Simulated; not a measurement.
**Pressure against volume in Si5Mo2**

It was reached by relaxing an invented guess, and it needn't be the stable form of this composition.

Computed with DFT PBE, scalar-relativistic, plane waves, PAW. Settings of the last relaxation (7-atom cell): 420 eV, 14×14×14 k points, Gaussian smearing of 0.10 eV, no spin polarisation.

```
Si Mo
1.0
    -1.61865    1.61865    9.13420
     1.61865   -1.61865    9.13420
     1.61865    1.61865   -9.13420
Si Mo
5 2
Direct
  0.28629 0.28629 0.00000
  0.71371 0.71371 0.00000
  0.00000 0.00000 0.00000
  0.42971 0.42971 0.00000
  0.57029 0.57029 0.00000
  0.85825 0.85825 0.00000
  0.14175 0.14175 0.00000
```

The cell was set to several volumes, with shape and atoms relaxed at each where symmetry leaves them free. Pressure is positive in compression, and energies count from the lowest row. No row has a gap on its mesh.

```
row  V (Å³/atom)  P (GPa)  ΔE (meV/atom)
  1       12.034    30.59          138.9
  2       12.445        ?              ?
  3       12.855    12.73           30.7
  4       13.265     5.85            7.3
  5       13.675     0.01            0.0
  6       14.086    -4.94            6.5
  7       14.496    -9.16           24.6
  8       15.043   -13.76           64.1
```

Question: Find B = −V·ΔP/ΔV from rows 4 and 6 and from rows 1 and 3, and from the two its slope B′ and its value B0 at zero pressure.

Answer: Rows 4 and 6 give −(13.265 + 14.086)/2 × (-4.94 − (5.85))/(14.086 − 13.265) = 179.7 GPa at a mean pressure of 0.45 GPa. Rows 1 and 3 give −(12.034 + 12.855)/2 × (12.73 − (30.59))/(12.855 − 12.034) = 270.7 GPa at a mean pressure of 21.66 GPa. So B′ = (270.7 − 179.7)/(21.66 − (0.45)) = 4.29 and B0 = 179.7 − 4.29 × (0.45) = 177.8 GPa. A third-order Birch–Murnaghan fit to all the energies gives B0 = 178.8 GPa and B′ = 4.5.

Question: Estimate the pressure and energy of row 2.

Answer: From row 5, V0 = 13.675 × (1 + (0.01)/177.8) = 13.676 Å³/atom. Murnaghan's form P = (B0/B′)·[(V0/V)^B′ − 1] gives (177.8/4.29) × [(13.676/12.445)^4.29 − 1] = 20.67 GPa; the computed pressure is 20.91 GPa, so the estimate is off by -0.24 GPa. The work of compression from row 3, with the mean of the two pressures, gives ΔE = 30.7 + (20.67 + 12.73)/2 × (12.855 − 12.445)/160.2 × 1000 = 73.4 meV/atom (1 eV/Å³ = 160.2 GPa); the computed value is 73.4 meV/atom.

All volumes keep the k mesh of the relaxed cell. A later test with randomly moved atoms ended 2 meV/atom lower, in C2/m at a loose tolerance, which is no clear verdict on its stability.

Wall-clock times with 7 atoms in the input, where recorded: PBE cell relaxation (2 runs), 32 s to 2 min each; PBE fixed-volume relaxation (7 runs), 2 to 2.6 min each. They ran on one thread of Intel Xeon Platinum 8488C (Sapphire Rapids). Launch command: `dft run input.yaml --threads 1 --pin off --max-ram 2560MiB --backend cpu --events-out ev --progress --plain --runs-dir out`. The times give a sense of scale, and aren't a controlled comparison. The hosts were shared with other jobs. The program was a development build.
